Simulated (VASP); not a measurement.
# Y (an interface model) in VASP: a series of runs

Runs on Y (an interface model). Level: PBE. Tasks: relaxation of cell and atoms, single point.

Program: VASP 6.6.1. These are calculated values, not measurements. Logs are shortened: lines on timing, memory, paths and dates and some standing lists are left out, and cuts for length are marked.

**1. Starting point**

The cell holds a interface, 12 atoms: a = 3.645 Å, b = 3.645 Å, c = 34.138 Å, α = 90.00°, β = 90.00°, γ = 120.00°.

The cell was built by a generator and needn't be a form met in nature.

**2. Relaxation of cell and atoms, PBE**

File INCAR:

```
PREC     = Accurate       # precision mode
ENCUT    = 520            # plane-wave cutoff, eV
EDIFF    = 1E-7           # SCF threshold, eV
ISMEAR   = 1              # smearing method
SIGMA    = 0.1            # smearing width, eV
LREAL    = F              # projectors in reciprocal space
LASPH    = T              # aspherical terms in the spheres
NELM     = 120            # most SCF steps
ALGO     = Normal         # electronic algorithm
ISIF     = 3              # what is computed and relaxed
LWAVE    = F              # write WAVECAR
LCHARG   = F              # write CHGCAR
GGA      = PE             # functional
IBRION   = 2              # ionic algorithm
NSW      = 90             # ionic steps
EDIFFG   = -0.01          # ionic threshold
LATTICE_CONSTRAINTS= .FALSE. .FALSE. .TRUE.
KPAR     = 4
```

File KPOINTS:

```
regular mesh
0
Gamma
  15 15 3
```

File POSCAR:

```
Y
1.0
    3.6446646000      0.0000000000      0.0000000000
   -1.8223323000      3.1563721800      0.0000000000
    0.0000000000      0.0000000000     34.1383584300
Y
12
Direct
    0.0000000000      0.0000000000      0.0000000000
    0.3333330000      0.6666670000      0.0833333300
    0.0000000000      0.0000000000      0.1666666700
    0.3333330000      0.6666670000      0.2500000000
    0.0000000000      0.0000000000      0.3333333300
    0.3333330000      0.6666670000      0.4166666700
    0.6666670000      0.3333330000      0.5000000000
    0.3333330000      0.6666670000      0.5833333300
    0.6666670000      0.3333330000      0.6666666700
    0.3333330000      0.6666670000      0.7500000000
    0.6666670000      0.3333330000      0.8333333300
    0.3333330000      0.6666670000      0.9166666700
```

Potentials or basis: VASP PAW PBE potentials, release 64 (Y_sv).

The run is started by

```sh
$ cat potpaw_PBE.64/Y_sv/POTCAR > POTCAR
$ mpirun -np 4 vasp_std > vasp.out
```

OUTCAR:

```text
PREC = Accurate
   ENCUT = 520
   EDIFF = 1E-7
   ISMEAR = 1
   LREAL = F
   LASPH = T
   NELM = 120
   ISIF = 3
   GGA = PE
   IBRION = 2
   NSW = 90
   EDIFFG = -0.01

 ion  position               nearest neighbor table
   1  0.000  0.000  0.000-   2 3.54  12 3.54   2 3.54  12 3.54   2 3.54  12 3.54
   2  0.333  0.667  0.083-   1 3.54   3 3.54   1 3.54   1 3.54   3 3.54   3 3.54
   3  0.000  0.000  0.167-   4 3.54   2 3.54   4 3.54   4 3.54   2 3.54   2 3.54
   4  0.333  0.667  0.250-   3 3.54   5 3.54   3 3.54   5 3.54   3 3.54   5 3.54
   5  0.000  0.000  0.333-   4 3.54   6 3.54   4 3.54   4 3.54   6 3.54   6 3.54
   6  0.333  0.667  0.417-   7 3.54   7 3.54   5 3.54   5 3.54   5 3.54   7 3.54
   7  0.667  0.333  0.500-   6 3.54   8 3.54   6 3.54   8 3.54   6 3.54   8 3.54
   8  0.333  0.667  0.583-   7 3.54   7 3.54   9 3.54   9 3.54   7 3.54   9 3.54
   9  0.667  0.333  0.667-  10 3.54  10 3.54   8 3.54   8 3.54  10 3.54   8 3.54
  10  0.333  0.667  0.750-   9 3.54  11 3.54   9 3.54  11 3.54   9 3.54  11 3.54
  11  0.667  0.333  0.833-  10 3.54  10 3.54  12 3.54  12 3.54  10 3.54  12 3.54
  12  0.333  0.667  0.917-   1 3.54  11 3.54  11 3.54   1 3.54   1 3.54  11 3.54

  LATTYP: Found a hexagonal cell.
 ALAT       =     3.6446646000
 C/A-ratio  =     9.3666666694

  Lattice vectors:

 A1 = (   3.6446646000,   0.0000000000,   0.0000000000)
 A2 = (  -1.8223323000,   3.1563721800,   0.0000000000)
 A3 = (   0.0000000000,   0.0000000000,  34.1383584300)

Analysis of symmetry for initial positions (statically):
=====================================================================
 Subroutine PRICEL returns:
 Original cell was already a primitive cell.

 Routine SETGRP: Setting up the symmetry group for a
 hexagonal supercell.

 Subroutine GETGRP returns: Found 24 space group operations
 (whereof  6 operations were pure point group operations)
 out of a pool of 24 trial point group operations.

The static configuration has the point symmetry C_3v.
 The point group associated with its full space group is D_6h.

Analysis of symmetry for dynamics (positions and initial velocities):
=====================================================================
 Subroutine PRICEL returns:
 Original cell was already a primitive cell.

 Routine SETGRP: Setting up the symmetry group for a
 hexagonal supercell.

 Subroutine GETGRP returns: Found 24 space group operations
 (whereof  6 operations were pure point group operations)
 out of a pool of 24 trial point group operations.

The dynamic configuration has the point symmetry C_3v.
 The point group associated with its full space group is D_6h.

 Subroutine INISYM returns: Found 24 space group operations
 (whereof  6 operations are pure point group operations),
 and found     1 'primitive' translations

----------------------------------------------------------------------------------------

                                     Primitive cell

  volume of cell :     392.7249

  direct lattice vectors                    reciprocal lattice vectors
     3.644664600  0.000000000  0.000000000     0.274373669  0.158409709  0.000000000
    -1.822332300  3.156372180  0.000000000     0.000000000  0.316819419  0.000000000
     0.000000000  0.000000000 34.138358430     0.000000000  0.000000000  0.029292563

  length of vectors
     3.644664600  3.644664642 34.138358430     0.316819423  0.316819419  0.029292563

  position of ions in fractional coordinates (direct lattice)
     0.000000000  0.000000000  0.000000000
     0.333333000  0.666667000  0.083333330
     0.000000000  0.000000000  0.166666670
     0.333333000  0.666667000  0.250000000
     0.000000000  0.000000000  0.333333330
     0.333333000  0.666667000  0.416666670
     0.666667000  0.333333000  0.500000000
     0.333333000  0.666667000  0.583333330
     0.666667000  0.333333000  0.666666670
     0.333333000  0.666667000  0.750000000
     0.666667000  0.333333000  0.833333330
     0.333333000  0.666667000  0.916666670

  ion indices of the primitive-cell ions
   primitive index   ion index
                 1           1
                 2           2
                 3           3
                 4           4
                 5           5
                 6           6
                 7           7
                 8           8
                 9           9
                10          10
                11          11
                12          12

----------------------------------------------------------------------------------------

 KPOINTS: regular mesh

Automatic generation of k-mesh.
 Grid dimensions read from file:
 generate k-points for:   15   15    3

 Generating k-lattice:

  Cartesian coordinates                     Fractional coordinates (reciprocal lattice)
     0.018291578  0.010560647  0.000000000     0.066666667  0.000000000  0.000000000
     0.000000000  0.021121295  0.000000000     0.000000000  0.066666667  0.000000000
     0.000000000  0.000000000  0.009764188     0.000000000  0.000000000  0.333333333

  Length of vectors
     0.021121295  0.021121295  0.009764188

  Shift w.r.t. Gamma in fractional coordinates (k-lattice)
     0.000000000  0.000000000  0.000000000

 Subroutine IBZKPT returns following result:
 ===========================================

 Found     54 irreducible k-points:

 Following reciprocal coordinates:
            Coordinates               Weight
  0.000000  0.000000  0.000000      1.000000
  0.066667  0.000000  0.000000      6.000000
  0.133333  0.000000  0.000000      6.000000
  0.200000  0.000000  0.000000      6.000000
  0.266667  0.000000  0.000000      6.000000
  0.333333  0.000000  0.000000      6.000000
[... 16 lines left out ...]
  0.333333  0.200000  0.000000     12.000000
  0.400000  0.200000  0.000000      6.000000
 [... further k-points ...]
   k-points           NKPTS =     54   k-points in BZ     NKDIM =     54   number of bands    NBANDS=     79
   number of dos      NEDOS =    301   number of ions     NIONS =     12
   total plane-waves  NPLWV = 200704
   dimension x,y,z NGX =    28 NGY =   28 NGZ =  256
   dimension x,y,z NGXF=    56 NGYF=   56 NGZF=  512
   ions per type =              12
   NGX,Y,Z   is equivalent  to a cutoff of  12.77, 12.77, 12.47 a.u.
   NGXF,Y,Z  is equivalent  to a cutoff of  25.54, 25.54, 24.93 a.u.
 SYSTEM =  unknown system
   PREC   = accura    normal or accurate (medium, high low for compatibility)
   ISTART =      0    job   : 0-new  1-cont  2-samecut
   ICHARG =      2    charge: 1-file 2-atom 10-const
   ISPIN  =      1    spin polarized calculation?
   LNONCOLLINEAR =      F non collinear calculations
   LSORBIT =      F    spin-orbit coupling
   LASPH  =      T    aspherical Exc in radial PAW
   ENCUT  =  520.0 eV  38.22 Ry    6.18 a.u.   6.78  6.78 63.47*2*pi/ulx,y,z
   NELM   =    120;   NELMIN=  2; NELMDL= -5     # of ELM steps
   EDIFF  = 0.1E-06   stopping-criterion for ELM
   LREAL  =      F    real-space projection
   EDIFFG = -.1E-01   stopping-criterion for IOM
   NSW    =     90    number of steps for IOM
   IBRION =      2    ionic relax: 0-MD 1-quasi-New 2-CG
   NFREE  =      1    steps in history (QN), initial steepest desc. (CG)
   ISIF   =      3    stress and relaxation
   ISYM   =      2    0-nonsym 1-usesym 2-fastsym
   POTIM  = 0.5000    time-step for ionic-motion
   TEBEG  =    0.0;   TEEND  =   0.0 temperature during run
   PSTRESS=    0.0 pullay stress
   NELECT =     132.0000    total number of electrons
   NUPDOWN=      -1.0000    fix difference up-down
   EMIN   =  10.00;   EMAX   =-10.00  energy-range for DOS
   EFERMI =   0.00;   METHOD = LEGACY
   ISMEAR =     1;   SIGMA  =   0.10  broadening in eV -4-tet -1-fermi 0-gaus
   EFERMI_NEDOS =   21; number of points for ismear=-14 and -15
   IALGO  =     38    algorithm
   IMIX   =      4    mixing-type and parameters
     AMIX     =   0.40;   BMIX     =  1.00
     AMIX_MAG =   1.60;   BMIX_MAG =  1.00
  volume/ion in A,a.u.               =      32.73       220.85
  Fermi-wavevector in a.u.,A,eV,Ry     =   1.138247  2.150976 17.627806  1.295607
  Thomas-Fermi vector in A             =   2.274952
   LORBIT       =      0    0 simple, 1 ext, 2 COOP (PROOUT), +10 PAW based schemes
   GGA     = PE    functional components
   LHFCALC =     F    Hartree Fock is set to
   AEXX    =    0.0000 exact exchange contribution
   IVDW    =     0    specifies the selected vdW correction
   LEPSILON=     F    determine dielectric tensor
   LRPA    =     F    only Hartree local field effects (RPA)
 conjugate gradient relaxation of ions
 non-spin polarized calculation
 Methfessel and Paxton  Order N= 1 SIGMA  =   0.10
  energy-cutoff  :      520.00
  volume of cell :      392.72
 maximum number of plane-waves:     10616
 NGX is ok and might be reduce to    28
   NGX = 13   NGY = 13   NGZ =127

--------------------------------------- Ionic step        1  -------------------------------------------

 number of electron     132.0000003 magnetization

 Free energy of the ion-electron system (eV)
  ---------------------------------------------------
  ext. energy  EPLUGINS =         0.00000000
  ---------------------------------------------------
  free energy    TOTEN  =       -77.15102758 eV

  energy without entropy =      -77.15008103  energy(sigma->0) =      -77.15071206

------------------------ aborting loop because EDIFF is reached ----------------------------------------

  FORCE on cell =-STRESS in cart. coord.  units (eV):
  Direction    XX          YY          ZZ          XY          YZ          ZX
  --------------------------------------------------------------------------------------
  -------------------------------------------------------------------------------------
  Total       -0.5802935     -0.5802935      0.3425897      0.0000000      0.0000000     -0.0000000
  in kB       -2.3673904     -2.3673904      1.3976436      0.0000000      0.0000000     -0.0000000
  external PRESSURE =      -1.1123791 kB  Pullay stress =       0.0000000 kB
[... 307 lines left out ...]
  energy  without entropy=      -77.1516434172  energy(sigma->0) =      -77.15232908

--------------------------------------- Ionic step        8  -------------------------------------------

 number of electron     132.0000002 magnetization

 Free energy of the ion-electron system (eV)
  ---------------------------------------------------
  ext. energy  EPLUGINS =         0.00000000
  ---------------------------------------------------
  free energy    TOTEN  =       -77.15274796 eV

  energy without entropy =      -77.15167092  energy(sigma->0) =      -77.15238894

 E-fermi :   3.0153     XC(G=0):  -9.4316

 val. band max:        3.0152138389   @ k =   0.2000   0.1333   0.3333
 cond. band min:       3.0168155603   @ k =   0.4000   0.0667   0.0000
 fundamental gap:      0.0016017215
 Fermi energy:         3.0153243182

 k-point     1 :       0.0000    0.0000    0.0000
  band No.  band energies     occupation
      1     -39.6870      2.00000
      2     -39.6867      2.00000
      3     -39.6606      2.00000
      4     -39.6544      2.00000
      5     -39.6522      2.00000
      6     -39.6395      2.00000
[... 1933 lines left out ...]
     77       3.7824     -0.00000
     78       3.8407     -0.00000

 [... further k-points ...]

 [bands above 78 left out]

------------------------ aborting loop because EDIFF is reached ----------------------------------------

  FORCE on cell =-STRESS in cart. coord.  units (eV):
  Direction    XX          YY          ZZ          XY          YZ          ZX
  --------------------------------------------------------------------------------------
  -------------------------------------------------------------------------------------
  Total       -0.6715466     -0.6715466     -0.0939218      0.0000000      0.0000000     -0.0000000
  in kB       -2.7336367     -2.7336367     -0.3823236      0.0000000      0.0000000     -0.0000000
  external PRESSURE =      -1.9498657 kB  Pullay stress =       0.0000000 kB
[... 27 lines left out ...]
  FREE ENERGIE OF THE ION-ELECTRON SYSTEM (eV)
  ---------------------------------------------------
  free  energy   TOTEN  =       -77.1527479572 eV

  energy  without entropy=      -77.1516709173  energy(sigma->0) =      -77.15238894

 reached required accuracy - stopping structural energy minimisation
```

Wall time 58 min (4 MPI ranks of Intel Xeon 6975P-C (Granite Rapids), shared host); peak memory 1.3 GiB.

Results:

* Free energy: -77.1527 eV
* Relaxed volume: 32.80 Å³/atom
* Relaxed cell: a = 3.645 Å, b = 3.645 Å, c = 34.214 Å, α = 90.00°, β = 90.00°, γ = 120.00°
* Space group after relaxing (to 0.05 Å): P6_3/mmc (No. 194)
* Energy gained by relaxing: 0.1 meV/atom
* Ionic steps: 8
* Pressure after relaxing: -0.2 GPa
* Largest force after relaxing: 0.006 eV/Å
* Band gap on the k mesh: none (metal or under the smearing width)

Forces in eV/Å, atoms in the order of the input:
```
Y    0.000  0.000 -0.004
Y    0.000  0.000  0.006
Y    0.000  0.000  0.000
Y    0.000  0.000 -0.006
Y    0.000  0.000  0.004
Y    0.000  0.000  0.000
Y    0.000  0.000 -0.004
Y    0.000  0.000  0.006
Y    0.000  0.000  0.000
Y    0.000  0.000 -0.006
Y    0.000  0.000  0.004
Y    0.000  0.000  0.000
```

Stress tensor (GPa, compression positive):
```
-0.27  0.00  0.00
 0.00 -0.27  0.00
 0.00  0.00 -0.04
```

Step by step:
| step | energy change (eV) | largest force (eV/Å) | pressure (GPa) | volume (Å³) |
| --- | --- | --- | --- | --- |
| 1 | 0.0000 | 0.0518 | -0.11 | 392.72 |
| 2 | -0.0008 | 0.0406 | -0.17 | 393.27 |
| 3 | -0.0011 | 0.0302 | -0.22 | 393.78 |
| 4 | -0.0014 | 0.0202 | -0.20 | 393.60 |
| 5 | -0.0016 | 0.0156 | -0.16 | 393.27 |
| 6 | -0.0016 | 0.0145 | -0.17 | 393.30 |
| 7 | -0.0016 | 0.0127 | -0.17 | 393.38 |
| 8 | -0.0017 | 0.0064 | -0.19 | 393.59 |

Final structure:
```
Y
1.0
     3.64466    0.00000    0.00000
    -1.82233    3.15637    0.00000
     0.00000    0.00000   34.21371
Y
12
Direct
  0.00000 0.00000 0.00046
  0.33333 0.66667 0.08339
  0.00000 0.00000 0.16667
  0.33333 0.66667 0.24994
  0.00000 0.00000 0.33288
  0.33333 0.66667 0.41667
  0.66667 0.33333 0.50046
  0.33333 0.66667 0.58339
  0.66667 0.33333 0.66667
  0.33333 0.66667 0.74994
  0.66667 0.33333 0.83288
  0.33333 0.66667 0.91667
```

Levels at points of the mesh, in eV from the Fermi level:
```
           k point  band 62  band 63  band 64  band 65  band 66  band 67  band 68  band 69  band 70  band 71
(0.00, 0.00, 0.00)     0.70     0.72     0.78     0.90     0.94     0.96     1.42     1.45     1.56     1.56
```

**3. Single point, PBE**

This run uses another cell than the first one, of 32.80 Å³/atom, 1.002 times its volume.

File INCAR:

```
SYSTEM = Y
  PREC = Accurate
  ENCUT = 520
  EDIFF = 1E-7
  ISMEAR = 1
  SIGMA = 0.1
  LREAL = .FALSE.
  LASPH = .TRUE.
  NELM = 60
  ALGO = Normal
  ISIF = 2
  LWAVE = .FALSE.
  LCHARG = .TRUE.
  GGA = PE
  LVHAR = .TRUE.
  KPAR = 4
```

File KPOINTS:

```
Automatic mesh
0
G
  15 15 3
  0 0 0
```

File POSCAR:

```
Y                                       
1.0
    3.6446646000      0.0000000000      0.0000000000
   -1.8223323000      3.1563721800      0.0000000000
    0.0000000000      0.0000000000     34.2137103254
  Y             
    12
Direct
     0.0000000000000000    0.0000000000000000    0.0004551118257722
     0.3333330000000032    0.6666669999999968    0.0833942487338681
     1.0000000000000000    0.0000000000000000    0.1666666699999979
     0.3333330000000032    0.6666669999999968    0.2499390812661339
     1.0000000000000000    0.0000000000000000    0.3328782181742299
     0.3333330000000032    0.6666669999999968    0.4166666699999979
     0.6666669999999968    0.3333330000000032    0.5004551118257722
     0.3333330000000032    0.6666669999999968    0.5833942487338681
     0.6666669999999968    0.3333330000000032    0.6666666699999979
     0.3333330000000032    0.6666669999999968    0.7499390812661340
     0.6666669999999968    0.3333330000000032    0.8328782181742299
     0.3333330000000032    0.6666669999999968    0.9166666699999979
```

Potentials or basis: VASP PAW PBE potentials, release 64 (Y_sv).

The run is started by

```sh
$ cat potpaw_PBE.64/Y_sv/POTCAR > POTCAR
$ mpirun -np 4 vasp_std > vasp.out
```

Wall time 13 min (4 MPI ranks of Intel Xeon 6975P-C (Granite Rapids), shared host); peak memory 1.3 GiB.

The run converged. Its results:

```yaml
Free_energy: -77.1528 eV
Pressure: -0.2 GPa
Largest_force: 0.006 eV/Å
Band_gap_on_the_k_mesh: none (metal or under the smearing width)
```

Forces in eV/Å, atoms in the order of the input:
```
Y    0.000  0.000 -0.004
Y    0.000  0.000  0.006
Y    0.000  0.000  0.000
Y    0.000  0.000 -0.006
Y    0.000  0.000  0.004
Y    0.000  0.000  0.000
Y    0.000  0.000 -0.004
Y    0.000  0.000  0.006
Y    0.000  0.000  0.000
Y    0.000  0.000 -0.006
Y    0.000  0.000  0.004
Y    0.000  0.000  0.000
```

Stress tensor (GPa, compression positive):
```
-0.27  0.00  0.00
 0.00 -0.27  0.00
 0.00  0.00 -0.04
```

Levels at points of the mesh, in eV from the Fermi level:
| k point | band 63 | band 64 | band 65 | band 66 | band 67 | band 68 | band 69 | band 70 |
| --- | --- | --- | --- | --- | --- | --- | --- | --- |
| (0.00, 0.00, 0.00) | 0.72 | 0.78 | 0.90 | 0.94 | 0.96 | 1.42 | 1.45 | 1.56 |
